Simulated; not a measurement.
**GdIn (CsCl type): zero-pressure volume and bulk modulus with LDA**

An exercise on one series of results from a longer session: the logs are not shown, and one member is left open.

Program: an electronic-structure code. Level of theory: DFT LDA with U = 6 eV on Gd 4f, scalar-relativistic, plane waves, PAW. These are calculated values, not measurements.

2 further runs of the same task are left out: 1 that didn't finish, 1 set aside as unsound or not needed.

### Starting point

Symmetry: Pm-3m, No. 221, cubic system. Conventional cell: a = 3.830 Å, b = 3.830 Å, c = 3.830 Å, α = 90.00°, β = 90.00°, γ = 90.00°. Gd (site symmetry m-3m) is surrounded by 8 In at 3.32 Å. In (site symmetry m-3m) has 8 Gd at 3.32 Å as nearest neighbours.

Structure file:

```
Gd In
1.0
     3.83000    0.00000    0.00000
     0.00000    3.83000    0.00000
     0.00000    0.00000    3.83000
Gd In
1 1
Direct
  0.00000 0.00000 0.00000
  0.50000 0.50000 0.50000
```

At PBE+U (U_eff = 6 eV on Gd 4f), an earlier run found -0.67 GPa for this cell of 28.091 Å³/atom (8×8×8 mesh), no gap, moments in the atoms' spheres Gd 7.24 μB.

The first run:

Contents of input.yaml:

```yaml
crystal:
  lattice:
    - [3.829998023, 0.0, 0.0]
    - [0.0, 3.829998023, 0.0]
    - [0.0, 0.0, 3.829998023]
  atoms:
    - { symbol: Gd, position: [0.0, 0.0, 0.0], spin: 7.96 }
    - { symbol: In, position: [0.5, 0.5, 0.5] }
basis:
  ecutwfc: 420
  ecutrho_ratio: 4
kpoints:
  mp_grid: { grid: [8, 8, 8] }
hamiltonian:
  xc: lda
  hubbard: { sites: [{ species: Gd, l: f, u_eff: 6.0 }] }
scf:
  occupations: { method: gaussian, width: 0.05 }
  lower_state_search: "off"
output:
  forces: true
  stress: true
  eigenvalues: true
  populations: true
  hubbard: { sites: [{ species: Gd, l: f }] }
magnetization:
  spin_polarized: true
checkpoint:
  read: start.run
  write: ck
  compress: false
  write_wavefunctions: false
  write_every: 100000
```

start.run holds the state of a PBE+U run on this cell.

Launch:

```
$ dft run input.yaml --threads 4 --pin off --max-ram 6144MiB --backend cpu --events-out ev --progress --plain --runs-dir out
```

Steps of the session up to this table: At the given cell; Stepping to 27.013 Å³/atom; Stepping to 25.308 Å³/atom; Stepping to 25.237 Å³/atom; Volume × 0.98 of the new zero; Volume × 1.02 of the new zero; Volume × 0.96 of the new zero; Volume × 1.04 of the new zero.

One of the session's tables, all rows but one given; the rest of the session is left out.

It belongs to the step «Energy and pressure against volume». 

| volume (Å³/atom) | energy (meV/atom) | pressure (GPa) |
| --- | --- | --- |
| 24.227 | 9.31 | 3.07 |
| 24.732 | ? | ? |
| 25.237 | 0.00 | 0.01 |
| 25.741 | 2.10 | -1.29 |
| 26.246 | 8.01 | -2.42 |

Estimate the missing values for volume (Å³/atom) = 24.732.

Worked estimate for «energy (meV/atom)». A straight line through the neighbours (24.227, 9.31) and (25.237, 0.00) gives 9.31 + (0.00 − 9.31) × (24.732 − 24.227) / (25.237 − 24.227) = 4.66; a parabola fitted to 3 rows on both sides gives 2.40.

As computed: energy (meV/atom): 2.25; pressure (GPa): 1.46. In «energy (meV/atom)» the line misses by +2.41 and the parabola by +0.15.

To keep in mind: Warnings in the runs' records: filled band counts differ across k points.

Wall-clock times with 2 atoms in the input, where recorded: PBE+U single point, 4.7 s; LDA+U single point (8 runs), 3.8 to 7.6 s each. They ran on 4 threads of Intel Xeon Platinum 8259CL (Skylake/Cascade Lake). Each time covers all that its run computed. The hosts were shared, so the times are rough. The program was a development build.
